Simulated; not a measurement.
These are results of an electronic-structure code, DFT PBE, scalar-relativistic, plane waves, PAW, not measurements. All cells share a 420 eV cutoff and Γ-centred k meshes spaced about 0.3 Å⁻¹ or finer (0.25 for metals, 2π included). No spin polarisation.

Relaxed structures of YTaTe2I, with energies over the first row. Coordination counts I or Te atoms around Ta and Y (for each partner element, those within 1.25 times its shortest distance or 1.15 times the sum of covalent radii, where it is the nearest in units of that sum or under 1.3).

| # | form | sites | V (Å³/atom) | coordination | ΔE (meV/atom) |
| --- | --- | --- | --- | --- | --- |
| 1 | Cmcm | Y 4c; Ta 4c; Te 8f; I 4a | 30.0 | Y 8, Ta 6 | 0 |
| 2 | P3m1 | Y 1b; Ta 1a; Te 1c, 1a; I 1c | 30.8 | Y 6, Ta 6 | 74 |

A further structure, relaxed alike:

```
Y Ta Te I
1.0
     4.02232    0.00000    0.00000
    -2.01116    3.48343    0.00000
     0.00000    0.00000   12.08878
Y Ta Te I
1 1 2 1
Cartesian
  0.0000 0.0000 2.7344
  0.0000 2.3223 7.3475
  0.0000 2.3223 4.6174
  0.0000 0.0000 8.8048
  2.0112 1.1611 0.6735
```

**Question.** Place it among the others.

**Answer.** It falls between rows 1 and 2, 24 meV/atom above row 1, with space group P3m1 (No. 156) and 33.9 Å³/atom. Counting I or Te atoms around Ta and Y, this cell has Y 6, Ta 4 and row 1 has Y 8, Ta 6. Y has 3 Te at 2.99 Å and 3 I at 3.10 Å; Ta has 4 Te at 2.73–2.74 Å; around Te on its first site lie 1 Ta at 2.73 Å and 3 Y at 2.99 Å; I is surrounded by 3 Y at 3.10 Å; 1 more site not described.

For metals, differences of a few meV/atom aren't resolved. Weakly bound directions are ill-defined at this level, which has no dispersion term (P3m1 at 33.9 Å³/atom, P3m1 at 30.8 Å³/atom), and this can change margins and order among such cells. Spin–orbit coupling, which can matter for I, Ta and Te, is left out. A magnetic state wasn't ruled out in cells without spin, among them P3m1 at 33.9 Å³/atom, P3m1 at 30.8 Å³/atom. Cells relaxed within their symmetry can be saddle points.

Time and hardware: 3 of the runs behind this (PBE cell relaxation; inputs of 5 to 10 atoms) took 4.9 to 12 min of wall time each, on one thread of Arm Neoverse V1. Launch command: `dft run input.yaml --threads 1 --pin off --max-ram 2560MiB --backend cpu --events-out ev --progress --plain --runs-dir out`. The hosts were shared, so the times are rough. The program was a development build.
